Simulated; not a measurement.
All cells: G0W0@PBE, plasmon-pole screening, hard PAW set made for 700 eV; response cutoff 200 eV, empty bands to 200 eV, primitive cells on a 4×4×4 mesh, the pole fitted at a frequency of each cell's own, no spin-orbit coupling. Band edges are those of the mesh. The mesh is coarse, the sums aren't at the basis limit and many cells are compressed or hypothetical, so the values aren't those of the ambient crystals.

Question: Which cell has the G0W0 correction to the gap between the Kohn-Sham band edges equal to 1.18 eV?
A.
```yaml
crystal:
  lattice:
    - [0.00000, 3.03300, 3.03300]
    - [3.03300, 0.00000, 3.03300]
    - [3.03300, 3.03300, 0.00000]
  atoms:
    - { symbol: O, position: [0.00000, 0.00000, 0.00000] }
    - { symbol: Rb, position: [0.25000, 0.25000, 0.25000] }
    - { symbol: Rb, position: [0.75000, 0.75000, 0.75000] }
```
B.
```
CELL_PARAMETERS angstrom
0.00000 2.74543 2.74543
2.74543 0.00000 2.74543
2.74543 2.74543 0.00000
ATOMIC_POSITIONS crystal
Ca 0.00000 0.00000 0.00000
S 0.50000 0.50000 0.50000
```
C.
```
Tl Cl
1.0
     3.80000    0.00000    0.00000
     0.00000    3.80000    0.00000
     0.00000    0.00000    3.80000
Tl Cl
1 1
Direct
  0.00000 0.00000 0.00000
  0.50000 0.50000 0.50000
```
D.
```
Ti O
1.0
     0.00000    2.33048    2.33048
     2.33048    0.00000    2.33048
     2.33048    2.33048    0.00000
Ti O
1 2
Direct
  0.00000 0.00000 0.00000
  0.25000 0.25000 0.25000
  0.75000 0.75000 0.75000
```

Answer: D. The others: CaS 1.64 eV, Rb2O 0.96 eV, TlCl 1.11 eV.

Model cells at fixed atoms, which needn't be the relaxed known crystals.
